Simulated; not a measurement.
Method: DFT PBE+D3(BJ), scalar-relativistic, plane waves, PAW. Settings: cutoff 420 eV, Γ-centred meshes spaced at most about 0.3 Å⁻¹, and about 0.25 Å⁻¹ or finer for metals (2π included), Gaussian smearing. Spin is collinear in cells that carry moments; the others ran without spin or lost their moments.

Each guess is relaxed in cell and atoms at zero pressure, on a coarse mesh first where it starts far from rest and then on a converged one. The steps can't lower the symmetry of the start, but it can rise. Energies are static (0 K, no zero-point motion).

Two unrelaxed guesses for PF2:

Guess 1.

```xyz
6
Lattice="3.7851 0.0000 0.0000 0.0000 3.7851 0.0000 0.0000 0.0000 6.2460" Properties=species:S:1:pos:R:3 pbc="T T T"
P     0.0000    0.0000    1.5615
P     0.0000    0.0000    4.6845
F     1.1069    0.0000    0.0000
F     2.6782    0.0000    0.0000
F     0.0000    1.1069    3.1230
F     0.0000    2.6782    3.1230
```

Guess 2.

```xyz
3
Lattice="2.3031 0.0000 0.0000 -1.1516 1.9946 0.0000 0.0000 0.0000 12.5383" Properties=species:S:1:pos:R:3 pbc="T T T"
P     0.0000    0.0000    0.0000
F     0.0000    1.3297    1.1221
F     0.0000    1.3297   11.4163
```

Question: Which guess leads to the lower structure, and by how much?

Answer: Guess 2 ends lower, by 81 meV/atom. Guess 1: P4_2/mmc at 14.9 Å³/atom → P4_2/mmc at 32.8 Å³/atom; Guess 2: P-6m2 at 19.2 Å³/atom → P-6m2 at 12.9 Å³/atom. Counting F atoms around P (those within 1.25 times the shortest such distance or 1.15 times the sum of covalent radii; the shortest distance is added where it is long for a bond), the end of guess 1 has P 4 from 2.0 Å and the end of guess 2 has P 6 from 2.2 Å. End of guess 1. Conventional cell: a = 5.494 Å, c = 6.512 Å. P is surrounded by 4 F at 2.03 Å; F has 2 P at 2.03 Å and 1 F at 2.41 Å. End of guess 2. Conventional cell: a = 2.753 Å, c = 5.892 Å. Around P lie 6 F at 2.18 Å and 6 P at 2.75 Å; around F lie 3 P at 2.18 Å.

Ends held by symmetry can be saddle points. Neither end is the lowest form computed: that has space group P6/mmm (No. 191) and lies 172 meV/atom below the better end. In P-6m2 an odd number of electrons in the primitive cell allows no gap without spin; a larger cell or a magnetic state could open one. A magnetic state wasn't ruled out in cells without spin, among them P-6m2. The magnetic state reached may not be the lowest. Some candidate types were left out of the draw beforehand, so a known form may be missing.
